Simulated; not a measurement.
## Cd2TeO (ordering on rocksalt): the band gap by level of theory

All numbers come from a plane-wave code. No magnetic order and no zero-point or thermal motion; the cell was built from a prototype and may be hypothetical.

An ordered 4-atom cell of Cd2TeO on the rocksalt lattice (R-3m), relaxed with r2SCAN. Space group R-3m (No. 166), trigonal; a = 3.778 Å, c = 19.256 Å in the conventional setting, 19.84 Å³ an atom. O is surrounded by 6 Cd at 2.48 Å; Te is surrounded by 6 Cd at 2.98 Å; Cd is surrounded by 3 O at 2.48 Å and 3 Te at 2.98 Å.

```
O Te Cd
1.0
     1.88910    1.09067    6.41856
    -1.88910    1.09067    6.41856
     0.00000   -2.18135    6.41856
O Te Cd
1 1 2
Direct
  0.00000 0.00000 0.00000
  0.50000 0.50000 0.50000
  0.27220 0.27220 0.27220
  0.72780 0.72780 0.72780
```

Relaxed lattice by functional, symmetry kept:
```tsv
functional	k mesh	a (Å)	c (Å)	volume (Å³/atom)
PBE	8×8×8	3.799	19.602	20.42
r2SCAN	8×8×8	3.778	19.256	19.84
```

Gaps on the r2SCAN cell, each the least over its mesh and the special points:
```
  level  k mesh             gap (eV)  kind  edges  least direct gap (eV)
    PBE   8×8×8  none (overlap 1.22)     –      –                      –
PBE+SOC   8×8×8  none (overlap 0.98)     –      –                      –
 r2SCAN   8×8×8  none (overlap 1.20)     –      –                      –
```
All runs use a smearing of 0.02 eV.
Wave cutoffs: 420 eV, 500 eV (r2SCAN).
Points off the special ones are mesh points or PBE's searched band edges, reused at the other levels.

r2SCAN gives no gap: the lowest nominally empty band dips 1.20 eV below the top of the last filled one (its bottom at F, the top at Γ), so the cell is a metal or semimetal at this level. PBE+SOC gives no gap: the lowest nominally empty band dips 0.98 eV below the top of the last filled one (its bottom at S₂–F (0.80 of the way from S₂), the top at T), so the cell is a metal or semimetal at this level.

No level opens a gap, but no hybrid is among them, and semilocal functionals can close a real gap.

Only the levels marked +SOC include spin-orbit coupling.

Time and hardware: 5 timed runs behind this (inputs of 4 atoms) needed 20 s to 2.4 min of wall time each (median 90 s), on 2 threads of Intel Xeon at 2.5 GHz (Skylake/Cascade Lake). Among them: PBE band structure, 20 s; r2SCAN single point, 35 s; PBE relaxation, 2.3 min; r2SCAN relaxation, 2.4 min. Launch command: `dft run input.yaml --threads 2 --pin off --max-ram 2211MiB --backend cpu --events-out ev --progress --plain --runs-dir out`. Each time covers all that its run computed. The hosts were shared, so the times are rough. The program was a development build.
